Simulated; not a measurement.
# Two states of LiMnCoO4

```
CELL_PARAMETERS angstrom
2.72147 4.16434 0.00000
2.72147 -4.16434 0.00000
0.00000 0.00000 -6.03266
ATOMIC_POSITIONS crystal
Mn 0.85100 0.14900 0.75000
Mn 0.14900 0.85100 0.25000
Co 0.50000 0.50000 0.00000
Co 0.50000 0.50000 0.50000
O 0.73350 0.77170 0.75000
O 0.26650 0.22830 0.25000
O 0.77170 0.73350 0.25000
O 0.22830 0.26650 0.75000
O 0.25840 0.74160 0.46860
O 0.74160 0.25840 0.96860
O 0.74160 0.25840 0.53140
O 0.25840 0.74160 0.03140
Li 0.16410 0.83590 0.75000
Li 0.83590 0.16410 0.25000
```

The numbers come from plane-wave PAW DFT: PBE, with U_eff = 4.17 eV on Co d, U_eff = 3.41 eV on Mn d (all-electron-ortho-atomic projectors), 420 eV, 4×4×3 (shifted by 0, 0, 0.5 steps) k points, fermi-dirac occupations (width 0.0853 eV). Nothing was relaxed.

State A: Mn1 up, Mn2 up, Co3 down, Co4 down (collinear spin). State B: Mn1 up, Mn2 down, Co3 up, Co4 down (collinear spin).

Which state is lower, and how do they differ?

State A is lower by 6.9 meV an atom at zero smearing.

| state | free energy (meV/atom) | largest moment in a small sphere (μB) | net moment (μB/cell) | gap on mesh (eV) | pressure (GPa) | largest force (eV/Å) |
| --- | --- | --- | --- | --- | --- | --- |
| A | 0.0 | 2.50 | 2.00 | 1.25 | 19.5 | 2.85 |
| B | 6.9 | 2.50 | 0.00 | 1.44 | 20.2 | 2.74 |

Origin: a known structure type with other elements, at an estimated volume, so it need not be a known compound. Caveats: atoms or cell far from equilibrium; gaps of Fe, Co and Ni magnets come out low on these datasets; an odd or shifted mesh can miss the band edges, so this level's true gap may be smaller.

Timing: of two timed runs behind this (inputs of 14 atoms), the shorter needed 2.8 min of wall time and the longer 4 min, on 2 threads (processor not recorded). The program was a development build.
